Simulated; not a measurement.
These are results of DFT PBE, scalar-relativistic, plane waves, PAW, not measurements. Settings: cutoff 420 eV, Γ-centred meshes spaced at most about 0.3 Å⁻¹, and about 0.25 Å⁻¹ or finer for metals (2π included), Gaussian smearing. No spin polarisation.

Temperature and zero-point effects are left out.

Two relaxed structures of Mg3ZrN:

A.

```xyz
5
Lattice="3.2509 0.0000 0.0000 -1.6254 2.8153 0.0000 0.0000 0.0000 10.2272" Properties=species:S:1:pos:R:3 pbc="T T T"
Mg    0.0000    1.8769    2.6074
Mg    0.0000    1.8769    7.8134
Mg    0.0000    0.0000    5.2435
Zr    0.0000    0.0000    0.1629
N     1.6254    0.9384    1.3546
```

B.

```xyz
5
Lattice="3.2048 0.0000 0.0000 0.0000 3.2048 0.0000 0.0000 0.0000 8.7973" Properties=species:S:1:pos:R:3 pbc="T T T"
Mg    1.6024    1.6024    6.5389
Mg    1.6024    1.6024    2.2585
Mg    0.0000    0.0000    4.3987
Zr    0.0000    0.0000    0.0000
N     1.6024    1.6024    0.0000
```

Question: Which form is favoured at zero pressure, and by what margin per atom?

Answer: B is lower, by 51 meV/atom. A has space group P3m1 (No. 156), 18.7 Å³/atom and no gap on its mesh; B has space group P4/mmm (No. 123), 18.1 Å³/atom and no gap. Counting Mg or Zr atoms around N (for each partner element, those within 1.25 times its shortest distance or 1.15 times the sum of covalent radii, where it is the nearest in units of that sum or under 1.3; a plus sign parts groups by distance over the sum of covalent radii), A has N 3+3 and B has N 4+2. The denser one is the lower, and pressure would at first widen the difference. In A, Mg on its first site is surrounded by 3 N at 2.26 Å, 3 Zr at 3.08 Å and 9 Mg at 3.24–3.25 Å; Zr has 3 N at 2.22 Å, 6 Mg at 3.08–3.19 Å and 6 Zr at 3.25 Å; N is surrounded by 3 Zr at 2.22 Å and 3 Mg at 2.26 Å; 2 more sites not described. In B, around Mg on a site of symmetry 4mm lie 1 N at 2.26 Å, 8 Mg at 3.12–3.20 Å and 4 Zr at 3.20 Å; Zr has 4 N at 2.27 Å, 8 Mg at 3.20 Å and 4 Zr at 3.20 Å; around N lie 2 Mg at 2.26 Å and 4 Zr at 2.27 Å; 1 more site not described. Both come from invented guesses. The lowest form computed isn't among them: it has space group P4/nmm (No. 129), 18.5 Å³/atom and lies 107 meV/atom below the best shown.

Cells relaxed within their symmetry can be saddle points. Some candidate types were left out of the draw beforehand, so a known form may be missing.
